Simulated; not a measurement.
**VAs: single run**

Launch command:

```bash
dft run input.yaml --threads 1 --pin off --max-ram 2560MiB --backend cpu --events-out ev --progress --plain --runs-dir out
```

Input:

```yaml
crystal:
  lattice:
    - [2.82604315, 2.82604315, 0.0]
    - [-2.82604315, 2.82604315, 0.0]
    - [0.0, 0.0, 5.65208631]
  atoms:
    - { symbol: V, position: [0.0, 0.0, 0.0], spin: -2.2 }
    - { symbol: V, position: [0.5, 0.5, 0.5], spin: -2.2 }
    - { symbol: As, position: [0.5, 0.0, 0.25], spin: 0.3 }
    - { symbol: As, position: [0.0, 0.5, 0.75], spin: 0.3 }
kpoints:
  mp_grid: { grid: [5, 5, 3], shift: [0, 0, 0] }
magnetization:
  spin_polarized: true
scf:
  occupations: { method: gaussian, width: 0.0258 }
  mixing: { algorithm: anderson, beta: 0.7, ndim: 8 }
hamiltonian:
  pseudopotentials: { kind: paw }
  xc: pbe
  hubbard:
    sites: [{ species: V, l: d, u_eff: 5.86 }]
    projectors: all-electron-ortho-atomic
basis:
  ecutwfc: 420
output:
  forces: true
  stress: true
  eigenvalues: true
```

Origin of the cell: a known structure type with other elements, at an estimated volume, so it need not be a known compound.

Output (shortened):

```
V: projections on atomic orbitals take those of the free atom [Ne] 3s2 3p6 3d3 4s2, of charge +0.00 (hamiltonian.pseudopotentials.projection_atoms); the dataset's partial waves leave at most […]
As: projections on atomic orbitals take those of the free atom [Ar] 3d10 4s2 4p3, of charge +0.00 (hamiltonian.pseudopotentials.projection_atoms); the dataset's partial waves leave at most 1. […]
Pseudopotentials: kind: paw
Pseudopotential: V, paw, valence charge 13, recommended cutoff 420 eV (normal), V.paw
Pseudopotential: As, paw, valence charge 15, recommended cutoff 420 eV (normal), As.paw
Functional definition: PBE
  exchange = pbe_x(kappa = kappa, mu = beta*pi^2/3)
  correlation = pbe_c(beta = beta)
Crystal: 4 atoms, lattice volume = 90.281 Å³
Basis set: ecut = 420 eV, 1787 PW (Γ), exchange–correlation on 54×54×80 points (8 copies of the dense FFT grid, shifted against one another)
Bands: 37, of which v1, the nominal top of the filled ones, is band 28 counted from 1 (27 counted from 0)
Symmetry: 16 space group operations
[… 8 lines left out …]
Initial density: superposition of atomic densities (chi_scale 0.1, normalization cell)
Starting moments: Σ|m| = 5 μB on 4 of 4 sites
Functional: x = pbe(κ = 0.804, μ = 0.219515), c = pbe(β = 0.066725)
SCF iter   1: F=—  HF=-15526.127887 eV  Δρ=3.29e-2  dr2=2.03e0  dr2_m=4.17e-1  M=-4.000 μB ∫|m|=5.465 μB
SCF iter   2: F=—  HF=-15527.456796 eV  Δρ=4.19e-2  dr2=2.08e0  dr2_m=3.53e-1  M=-4.238 μB ∫|m|=6.633 μB  defer=54  κ⁻¹=1.0e0(r=1)
SCF iter   3: F=—  HF=-15527.914906 eV  Δρ=1.58e-2  dr2=7.15e-1  dr2_m=1.40e-2  M=-4.240 μB ∫|m|=6.683 μB  defer=52  κ⁻¹=5.0e-2(r=2)
SCF iter   4: F=—  HF=-15528.078783 eV  Δρ=2.41e-2  dr2=7.19e-1  dr2_m=1.10e-1  M=-4.079 μB ∫|m|=6.091 μB  defer=54  κ⁻¹=1.4e-3(r=3)
SCF iter   5: F=—  HF=-15528.284438 eV  Δρ=1.71e-2  dr2=5.28e-1  dr2_m=4.27e-2  M=-4.000 μB ∫|m|=5.808 μB  defer=60  κ⁻¹=6.1e-4(r=4)
SCF iter   6: F=—  HF=-15528.395556 eV  Δρ=1.61e-2  dr2=5.68e-1  dr2_m=2.62e-2  M=-4.000 μB ∫|m|=5.545 μB  defer=66  κ⁻¹=9.4e-5(r=5)
SCF iter   7: F=—  HF=-15528.384601 eV  Δρ=1.06e-2  dr2=3.15e-1  dr2_m=7.78e-3  M=-4.000 μB ∫|m|=5.406 μB  defer=66  κ⁻¹=7.0e-5(r=6)
SCF iter   8: F=—  HF=-15528.650972 eV  Δρ=2.92e-2  dr2=1.92e0  dr2_m=7.28e-2  M=-4.000 μB ∫|m|=5.829 μB  defer=64  κ⁻¹=5.9e-7(r=7)
SCF iter   9: F=—  HF=-15528.374813 eV  Δρ=9.72e-3  dr2=3.74e-1  dr2_m=1.18e-3  M=-4.000 μB ∫|m|=5.795 μB  defer=63  κ⁻¹=6.2e-6(r=7)
SCF iter  10: F=—  HF=-15528.309987 eV  Δρ=4.09e-3  dr2=5.75e-3  dr2_m=7.75e-3  M=-4.000 μB ∫|m|=5.617 μB  defer=63  κ⁻¹=8.6e-6(r=7)
[… 4 lines left out …]
SCF iter  15: F=—  HF=-15528.341498 eV  Δρ=1.91e-3  dr2=2.32e-3  dr2_m=9.30e-4  M=-4.000 μB ∫|m|=5.354 μB  defer=63  κ⁻¹=1.0e0(r=1)
SCF iter  16: F=—  HF=-15528.341404 eV  Δρ=9.74e-4  dr2=2.75e-4  dr2_m=4.00e-4  M=-4.000 μB ∫|m|=5.375 μB  defer=62  κ⁻¹=1.9e-1(r=2)
SCF iter  17: F=—  HF=-15528.341828 eV  Δρ=4.37e-4  dr2=3.74e-5  dr2_m=9.36e-5  M=-4.000 μB ∫|m|=5.366 μB  defer=62  κ⁻¹=3.8e-2(r=3)
SCF iter  18: F=—  HF=-15528.341948 eV  Δρ=1.67e-4  dr2=6.65e-5  dr2_m=5.80e-6  M=-4.000 μB ∫|m|=5.372 μB  defer=62  κ⁻¹=9.9e-4(r=4)
SCF iter  19: F=—  HF=-15528.341945 eV  Δρ=1.37e-4  dr2=1.32e-5  dr2_m=9.65e-6  M=-4.000 μB ∫|m|=5.377 μB  defer=62  κ⁻¹=4.9e-4(r=5)
SCF iter  20: F=—  HF=-15528.341957 eV  Δρ=2.95e-5  dr2=1.84e-6  dr2_m=2.38e-7  M=-4.000 μB ∫|m|=5.376 μB  defer=62  κ⁻¹=5.4e-5(r=6)
SCF iter  21: F=—  HF=-15528.341957 eV  Δρ=1.98e-5  dr2=5.56e-7  dr2_m=9.30e-8  M=-4.000 μB ∫|m|=5.376 μB  defer=62  κ⁻¹=2.0e-5(r=7)
SCF iter  22: F=—  HF=-15528.341957 eV  Δρ=9.72e-6  dr2=5.40e-8  dr2_m=5.05e-8  M=-4.000 μB ∫|m|=5.377 μB  κ⁻¹=5.8e-5(r=7)
SCF iter  23: F=-15528.341958 eV  HF=-15528.341958 eV  Δρ=9.90e-6  dr2=2.31e-8  dr2_m=5.92e-8  M=-4.000 μB ∫|m|=5.377 μB  κ⁻¹=1.3e-4(r=7)
SCF iter  24: F=-15528.341958 eV  HF=-15528.341958 eV  Δρ=3.68e-6  dr2=1.61e-8  dr2_m=2.82e-9  M=-4.000 μB ∫|m|=5.377 μB
an SCF along what the orbitals of the run's state read of its open shells (or to have them read: on a GPU, or by another smearing), with 14 of the crystal's symmetry operations given up (24 k […]
SCF converged after 2 iterations
Stability not told: the SCF's own minimisation came to no verdict on its close; the lowest value that the minimisation read is 2.9e-2 (residual 2.8e-4): no lower mode is shown, and none is ruled out
Magnetization: -4.0000 μB (26.0000 up, 30.0000 down)
Absolute magnetization: 6.0819 μB (∫|ρ↑−ρ↓|, with the PAW one-centre terms)
Spin contamination: 0.9278 ħ² per cell (⟨S²⟩ above its minimum at these occupations)
Per-site moments (μB) at R_I (Å): [(-2.199042, 1.009563), (-2.199042, 1.009563), (0.317841, 1.009563), (0.317841, 1.009563)]
Free energy (F): -15528.544112 eV
Harris-Foulkes:  -15528.544111 eV  (|F-HF|=3.36e-8)
Internal energy: -15528.543722 eV  (E = F + TS)
E sigma→0 (E₀):  -15528.543917 eV
Entropy (-TS):   -0.000390 eV (-0.097 meV/atom)
Fermi energy:    8.332112 eV
--- Per-component energies (eV) ---
  E_band       = -978.218430
  E_kinetic    = 878.041743
  E_local      = -6544.001259  (includes V_loc(G=0)·N_el)
  E_nonlocal   = -1422.760358
  E_hartree    = 3271.957766
  E_xc         = -417.499060
  E_vxc        = -486.408214  (∫ρ·V_xc dr)
  E_hubbard    = 5.357552  (on-site DFT+U / exact-exchange correction)
  E_vhub       = -10.022896  (the Hubbard potential's part of the band-sum identity)
  E_paw        = -5900.644066  (= ΣΔE_a)
  E_vpaw       = 63.019850  (= ΣTr[D̂ρ^β])
  E_aug_tail   = 0.000531  (compensation charges beyond the density's cutoff)
  E_ewald      = -5398.996571
  E_smearing   = -0.000390  (= −TS)
  Σ components = -15528.544112   (vs F -15528.544112, Δ=0.00e0)
--- Forces (eV/Å), atoms counted from 1 ---
  atom   1  V     -0.221009     0.221009     0.329144
  atom   2  V      0.221009    -0.221009     0.329144
  atom   3  As    -0.108487     0.108487    -0.329172
  atom   4  As     0.108487    -0.108487    -0.329172
  max |Σ_I F_I| component: 5.67e-5 eV/Å
--- Stress (GPa, compression-positive) ---
       13.487168       0.971445       0.000000
        0.971445      13.487168       0.000000
        0.000000       0.000000      14.056928
  P = ⅓ Tr σ = 13.6771 GPa (136.771 kbar)
Occupation matrices written to <dir>
```

Caveats: one start, so the magnetic state may not be the lowest; the k mesh is coarse if the cell is a metal.

It ran for 4.4 min on 1 thread of Arm Neoverse V2, with other jobs on the host, peak memory 0.69 GiB, from the program's own first density.
